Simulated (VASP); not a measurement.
Runs of VASP 6.6.1 on Zn (an interface model). The cell holds a interface, 12 atoms: a = 2.686 Å, b = 2.686 Å, c = 29.390 Å, α = 90.00°, β = 90.00°, γ = 120.00°. The cell was built by a generator and needn't be a form met in nature.

```csv
task,level,cell,k mesh,smearing,mesh quality,gap on the mesh (eV),pressure (GPa),largest force (eV/Å)
single point,PBE+D3(BJ),"R-3m, 15.3 Å³/atom",20 × 20 × 3,methfessel-paxton 0.1 eV,not flagged,none,-4.6,0.01
single point,PBE,"R-3m, 15.3 Å³/atom",29 × 29 × 4,methfessel-paxton 0.1 eV,not flagged,none,-0.3,0.01
relaxation of cell and atoms,PBE,relaxed,20 × 20 × 3,methfessel-paxton 0.1 eV,not flagged,none,-0.3,0.01
single point,PBE,"R-3m, 15.3 Å³/atom",20 × 20 × 3,gaussian 0.6 eV,not flagged,none,(a),0.02
single point,PBE,"R-3m, 15.3 Å³/atom",20 × 20 × 3,methfessel-paxton 0.1 eV,not flagged,none,-0.3,0.01
single point,PBE,"R-3m, 15.3 Å³/atom",6 × 6 × 1,methfessel-paxton 0.1 eV,coarse,none,0.4,0.01
```

Alike in all rows: potentials or basis VASP PAW PBE potentials, release 64 (Zn); no spin polarisation; cutoff (eV) 520.

Q: Estimate the missing entries.

A: (a) -0.1.

Caveats: some runs use coarse meshes.

A gap of «none» marks a metal or a gap under the smearing width.

Wall times with 12 atoms in the input: PBE+D3(BJ) single point, 6.6 min; PBE single point (4 runs), 33 s to 16 min each; PBE cell relaxation, 42 min. They ran on 4 MPI ranks of Intel Xeon 6975P-C (Granite Rapids). Launch command: `mpirun -np 4 vasp_std > vasp.out`. The times give a sense of scale, and aren't a controlled comparison. The hosts were shared with other jobs.
